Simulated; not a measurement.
All numbers below come from an electronic-structure code, DFT PBE, scalar-relativistic, plane waves, PAW. All cells share a 420 eV cutoff and Γ-centred k meshes spaced at most about 0.3 Å⁻¹ (about 0.25 or finer for metals, 2π included). No spin polarisation.

All energies are static (0 K, no zero-point motion).

Compare these two cells of In₄TeS, each relaxed at this level.

A.

```
CELL_PARAMETERS angstrom
3.75938 0.00000 0.00000
0.00000 3.75938 0.00000
0.00000 0.00000 11.89253
ATOMIC_POSITIONS crystal
In 0.50000 0.50000 0.16029
In 0.00000 0.00000 0.63388
In 0.00000 0.00000 0.36612
In 0.50000 0.50000 0.83971
Te 0.00000 0.00000 0.00000
S 0.50000 0.50000 0.50000
```

B.

```
CELL_PARAMETERS angstrom
4.60111 0.00000 0.00000
0.00000 4.60111 0.00000
0.00000 0.00000 8.76975
ATOMIC_POSITIONS crystal
In 0.00000 0.50000 0.27062
In 0.50000 0.00000 0.72938
In 0.00000 0.50000 0.72938
In 0.50000 0.00000 0.27062
Te 0.00000 0.00000 0.00000
S 0.00000 0.00000 0.50000
```

Question: Which form is favoured at zero pressure, and by what margin per atom?

Answer: A is lower, by 40 meV/atom. A has space group P4/mmm (No. 123), 28.0 Å³/atom and no gap on its mesh; B has space group P4/mmm (No. 123), 30.9 Å³/atom and no gap. Counting S or Te atoms around In (for each partner element, those within 1.25 times its shortest distance or 1.15 times the sum of covalent radii, where it is the nearest in units of that sum or under 1.3; the shortest distance is added where it exceeds 1.18 times the sum of covalent radii; a slash parts the counts of unlike sites), A has In 4/4 from 3.1 Å and B has In 4 from 3.1 Å. Both come from invented guesses.

No dispersion correction is applied, so the spacing and binding between layers, chains or molecules are poorly described (P4/mmm at 28.0 Å³/atom), and this can change margins and order among such cells. Spin–orbit coupling, which can matter for Te, is left out. Cells relaxed within their symmetry can be saddle points.
